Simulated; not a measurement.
Which arrangement of a defect in β-Ga2O3 is lowest?

Calculated with an electronic-structure code (density functional theory, PAW, plane waves); no spin–orbit coupling unless a column names it. Supercell Ga47HfO72, charge +1, a = 12.277 Å, b = 9.142 Å, c = 11.621 Å, α = 90.00°, β = 103.72°, γ = 90.00°, the single k point (¼, ¼, ¼) without its symmetry partners. All starts hold the same atoms, so total energies compare directly. Each was relaxed with PBEsol in a fixed cell; other functionals are single points on PBEsol atoms.

Starts (places in fractions of the cell):
- start 1: Hf started on a Ga site at (0.410, 0.500, 0.602)
- start 2: Hf started on a Ga site at (0.659, 0.333, 0.657)

**Question.** Which start is likely to end lowest, and by about how much?

**Answer.** PBEsol: start 2, by 0.86 eV over the next; HSE06: start 2, by 1.06 eV over the next.

```csv
start,PBEsol energy above the lowest (eV),HSE06 energy above the lowest (eV),"moment (μB; PBEsol, HSE06)",nearest atoms at the end (Å)
start 1,0.86,1.06,0 (no spin),"O 1.93, O 1.93, O 1.93, O 1.97"
start 2,0.00,0.00,0 (no spin),"O 2.01, O 2.01, O 2.02, O 2.11"
```

The functionals agree on the lowest. By HSE06 the Boltzmann weight of the second against the lowest is about 4e-06 at 1000 K, before site counts and vibrations.

Nearest atoms count from the first placed atom, else from the first vacant site. Each end is a point of small forces, not tested as a minimum, and a lower structure may exist that no start reached.

Wall times with 120 atoms in the input: PBEsol relaxation (2 runs), 8.2 to 15 s each; HSE06 single point (2 runs), 56 to 99 s each. They ran on one NVIDIA GB200 or H100 GPU, with 4 to 8 threads of AMD EPYC 7R13 or Arm Neoverse V2. This isn't a like-for-like benchmark. The hosts were shared, and the program was a development build.
